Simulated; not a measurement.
# LDA, PBE, PBEsol and r²SCAN on MgS

```
Mg S
1.0
     0.00000    2.84837    2.84837
     2.84837    0.00000    2.84837
     2.84837    2.84837    0.00000
Mg S
1 1
Direct
  0.00000 0.00000 0.00000
  0.25000 0.25000 0.25000
```

Atom numbers follow the list: Mg1, S2.

The cell was built from the zincblende type and relaxed in the same program, and has space group F-43m; it needn't be a known or the stable phase.

One fixed cell is solved with several functionals by all-electron LAPW, scalar-relativistically. A positive pressure means that the functional wants a larger cell.

Sampling and basis: a Γ-centred 13×13×13 k mesh, Fermi–Dirac smearing of 0.05 eV, basis error target 0.5 meV/atom, no spin polarisation.

```csv
setting,P (GPa),gap over the k mesh and a high-symmetry path (eV),"lowest level at Γ above −25 eV, from the valence-band top or, without a gap, the Fermi level (eV)"
PBE,0.03,?,-11.21
LDA,-2.99,3.10,-11.19
PBEsol,-1.33,3.21,-11.21
r²SCAN,?,4.05,-11.68
```

Task: Give the missing entry: row "PBE", column "gap over the k mesh and a high-symmetry path (eV)".

Result: 3.37.

Task: Fill in "P (GPa)" for the row "r²SCAN".

Result: -1.08.

Time and hardware: 4 timed runs behind this (inputs of 2 atoms) needed 20 to 27 s of wall time each, on one thread (processor not recorded). Launch command of the longest: `dft run input.yaml --threads 1 --pin off --max-ram 2048MiB --backend cpu --events-out ev --progress --plain --runs-dir out`. The program was a development build.
